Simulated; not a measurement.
Equation of state of palladium, hcp

Theory: DFT, RPBE, plane waves (420 eV) with PAW, scalar-relativistic. The PAW files were generated under PBE, with cores re-solved for the functional.

The cell is scaled uniformly from the relaxed one, with fractional coordinates and shape fixed. Energies are extrapolated to zero smearing, pressures are those at the given smearing. Magnetic state: spin not included.

| V (Å³/atom) | E − E₀ (meV/atom) | P (GPa) |
| --- | --- | --- |
| 13.984 | 130.6 | 26.14 |
| 14.620 | 51.3 | 15.02 |
| 15.256 | 10.8 | 6.46 |
| 15.891 | 0.0 | -0.12 |
| 16.527 | 12.1 | -5.16 |
| 17.163 | 41.7 | -8.99 |
| 17.798 | 84.4 | -11.89 |

(1) Fit a third-order Birch-Murnaghan equation.

Results:

(1) V₀ = 15.84 Å³/atom, B₀ = 145 GPa, B₀′ = 5.6.

Timing: 7 timed runs behind this (RPBE equation of state; inputs of 2 atoms) took 1.2 to 1.7 s of wall time each (median 1.4 s), on 2 threads of Intel Xeon Platinum 8488C (Sapphire Rapids). The hosts were shared with other jobs. The program was a development build.
